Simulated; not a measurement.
# Equation of state of beryllium, simple cubic

Theory: DFT, BLYP, plane waves (420 eV) with PAW, scalar-relativistic. The PAW files were generated under PBE, with cores re-solved for the functional.

The cell is scaled uniformly from the relaxed one, with fractional coordinates and shape fixed. Energies are extrapolated to zero smearing, pressures are those at the given smearing. Magnetic state: spin not included.

| V (Å³/atom) | E − E₀ (meV/atom) | P (GPa) |
| --- | --- | --- |
| 9.252 | 40.2 | 11.08 |
| 9.672 | 17.0 | 6.76 |
| 10.093 | 4.2 | 3.16 |
| 10.513 | 0.0 | 0.14 |
| 10.934 | 3.1 | -2.38 |
| 11.355 | 12.2 | -4.50 |
| 11.775 | 26.5 | -6.28 |

(1) Fit a third-order Birch-Murnaghan equation.

Results:

(1) V₀ = 10.53 Å³/atom, B₀ = 68 GPa, B₀′ = 3.4.

Cost: 7 timed runs behind this (BLYP equation of state) needed 0.51 to 0.72 s of wall time each (median 0.7 s), on 2 threads (processor not recorded). The program was a development build.
